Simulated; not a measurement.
## What strain does to MgBr2 (CdI2 type)

MgBr2 in the CdI2 structure, relaxed with r2SCAN+rVV10. Space group P-3m1 (No. 164), trigonal; conventional cell a = 3.827 Å, c = 6.269 Å, 26.51 Å³ an atom. Mg is surrounded by 6 Br at 2.67 Å; Br is surrounded by 3 Mg at 2.67 Å.

The axes x, y and z are those of this cell:
```
Mg Br
1.0
     3.82742    0.00000    0.00000
    -1.91371    3.31464    0.00000
     0.00000    0.00000    6.26934
Mg Br
1 2
Direct
  0.00000 0.00000 0.00000
  0.33333 0.66667 0.23923
  0.66667 0.33333 0.76077
```

Unstrained: PBE gives a direct gap of 4.363 eV at Γ. With r2SCAN the gap is 5.203 eV and direct, at Γ. The HSE06 gap is direct at Γ: 5.584 eV. Meshes: PBE 12×12×4, r2SCAN 12×12×4, HSE06 6×6×4. Strains are changes of length per length. After each strain the atoms were relaxed again with r2SCAN+rVV10 within the symmetry that the strain leaves, so tilts or polar shifts that break it weren't tested; points keep the names that they have in the unstrained zone. No spin polarisation and no zero-point or thermal motion.

Changes of the least gap in eV (an overlap counts as a negative gap):

| strain | volume change (%) | space group | PBE | r2SCAN | HSE06 |
| --- | --- | --- | --- | --- | --- |
| biaxial +4.04 % in x and y, z held | +8.2 | P-3m1 | -0.449 | -0.489 | -0.474 |
| uniaxial -0.49 % along z | -0.5 | P-3m1 | -0.018 | -0.018 | -0.019 |
| uniaxial -2.66 % along x | -2.7 | C2/m | +0.147 | +0.160 | +0.154 |

Biaxial +4.04 % in x and y, z held. HSE06: the gap goes from 5.584 to 5.110 eV (-0.474 eV). Stress change with PBE, compression positive: xx -2.77, yy -2.77, zz -0.72 GPa.

Uniaxial -0.49 % along z, other directions held. HSE06: the gap goes from 5.584 to 5.565 eV (-0.019 eV). Stress change with PBE, compression positive: xx +0.05, yy +0.05, zz +0.13 GPa.

Uniaxial -2.66 % along x, other directions held. HSE06: the gap goes from 5.584 to 5.738 eV (+0.154 eV). Stress change with PBE, compression positive: xx +1.85, yy +0.54, zz +0.32, yz -0.08 GPa.

The runs are scalar-relativistic, without spin-orbit coupling.

The meshes of the hybrids are coarse, so their gaps aren't converged to the digits shown.

Wall times with 3 atoms in the input: PBE single point (4 runs), 1.5 to 4.2 s each; r2SCAN single point (4 runs), 3.7 to 9.4 s each; HSE06 single point (4 runs), 32 s to 2.2 min each. They ran on 2 to 4 threads (processor not recorded). This isn't a like-for-like benchmark. The program was a development build.
